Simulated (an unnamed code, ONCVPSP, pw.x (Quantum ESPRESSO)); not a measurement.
## Equation-of-state test of one ONCV potential (Ra (Z = 88))

```
Element                 : radium (Ra)
Generator               : ONCVPSP 4.0.1.1 (patched build)
Type                    : optimised norm-conserving Vanderbilt (ONCV)
Functional              : PBEsol
Relativity              : scalar-relativistic
Frozen core             : [Xe] 4f14 5d10
Valence charge          : 10
Reference configuration : 6s2 6p6 7s1 7p1
Partial waves           : 6s+7s: rc 2.40 bohr, ncon 4, nbas 9, qcut 3.8 1/bohr, 2 projectors; 6p+7p: rc 3.20 bohr, ncon 4, nbas 7, qcut 3.4 1/bohr, 2 projectors; d scattering state at 0.04 Ha: rc 3.15 bohr, ncon 3, nbas 5, qcut 3.3 1/bohr, 1 projector
Local potential         : polynomial inside 2.30 bohr (lpopt 5, dvloc0 0 Ha)
Core correction         : Teter function fitted to the true core (icmod 2), fcfact 0.2
```

In the d channel the program set the typed energies aside and used 0.050 Ha.

Atomic tests: cutoffs needed: 6.6 Ha and 25 Ha (the cutoffs (Ha) at which the residual kinetic energy of the hardest occupied pseudo-wave falls to 1 and 0.1 mHa per electron); ghost test: no bound ghost flagged; GHOST(+) flagged for s at 81.5 eV; largest excitation error: -2.8 meV (all-electron minus pseudo) for 6s2 6p6 7s0 7p0, out of 4 test configurations.

Crystal test: bcc Ra in pw.x 7.5, no spin, 9³ k-points, Fermi–Dirac smearing 0.01 Ry, cutoffs 60/240 Ry. The reference is all-electron LAPW (unnamed code) with the same functional, mesh and smearing; V0 and B0 come from Birch–Murnaghan fits to the pressures at five volumes. Errors are pseudo minus all-electron; Δ is the rms difference of the E(V) curves that follow from these fits, minima aligned, over ±6 % about the mean V0. Mesh and smearing are coarse, so the numbers serve the comparison and aren't converged zero-temperature values; the lattice is a test structure that the element need not adopt.

All-electron: a0 = 5.065 Å (V0 = 64.97 Å³/atom), B0 = 8.3 GPa.

Task: How far does the potential miss the all-electron equation of state?

Result: mean pressure error (GPa): -0.00; a0 (Å): 5.066; a0 error (%): +0.02; B0 error (%): +1.7; Δ (meV/atom): 0.1.

```csv
V (Å³/atom),P all-electron (GPa),P pseudo (GPa)
64.820,0.02,0.03
66.526,-0.19,-0.19
68.232,-0.37,-0.38
69.938,-0.54,-0.55
71.644,-0.69,-0.70
```

Task: At the middle volume, how do free energy and pressure move when the wave cutoff is lowered (ecutrho kept at four times it)?

Result:

```csv
cutoff (Ry),shift of F (meV/atom),shift of P (GPa)
27,+7.0,-0.00
36,+3.7,-0.02
48,+2.1,-0.02
```

The run at the middle volume (35 k-points, 7 iterations) took about 46 s on one core of a shared host (Neoverse-N1, 64 threads, 124 GiB, load 57).
